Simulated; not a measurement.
Level of theory: DFT PBE, scalar-relativistic, plane waves, PAW. Settings: cutoff 420 eV, Γ-centred meshes spaced at most about 0.3 Å⁻¹, and about 0.25 Å⁻¹ or finer for metals (2π included), Gaussian smearing. No spin polarisation in the final relaxations.

These are static total energies at zero pressure.

Two relaxed structures of Cu2SnO:

A.

```yaml
crystal:
  lattice:
    - [3.16928, 0.00000, 0.00000]
    - [-1.58464, 2.74468, 0.00000]
    - [0.00000, 0.00000, 6.60423]
  atoms:
    - { symbol: Cu, position: [0.66667, 0.33333, 0.31226] }
    - { symbol: Cu, position: [0.66667, 0.33333, 0.68774] }
    - { symbol: Sn, position: [0.00000, 0.00000, 0.00000] }
    - { symbol: O, position: [0.00000, 0.00000, 0.50000] }
```

B.

```yaml
crystal:
  lattice:
    - [3.87493, 0.00000, 0.00000]
    - [0.00000, 3.87493, 0.00000]
    - [0.00000, 0.00000, 4.38467]
  atoms:
    - { symbol: Cu, position: [0.00000, 0.50000, 0.50000] }
    - { symbol: Cu, position: [0.50000, 0.00000, 0.50000] }
    - { symbol: Sn, position: [0.00000, 0.00000, 0.00000] }
    - { symbol: O, position: [0.50000, 0.50000, 0.50000] }
```

Question: Which form is favoured at zero pressure, and by what margin per atom?

Answer: B is lower, by 74 meV/atom. A has space group P-6m2 (No. 187), 14.4 Å³/atom and no gap on its mesh; B has space group P4/mmm (No. 123), 16.5 Å³/atom and no gap. Counting Cu or Sn atoms around O (for each partner element, those within 1.25 times its shortest distance or 1.15 times the sum of covalent radii, where it is the nearest in units of that sum or under 1.3), A has O 6 and B has O 4. The lower one is the more open, so pressure narrows the difference. Both come from invented guesses.

No Hubbard U is applied to the 3d shell of Cu. Cells relaxed within their symmetry can be saddle points.

Timing: of two of the runs behind this (PBE cell relaxation; inputs of 4 atoms), the shorter took 65 s of wall time and the longer 1.7 min, on one thread of Intel Xeon 6975P-C (Granite Rapids). Launch command: `dft run input.yaml --threads 1 --pin off --max-ram 2560MiB --backend cpu --events-out ev --progress --plain --runs-dir out`. The hosts were shared, and the program was a development build.
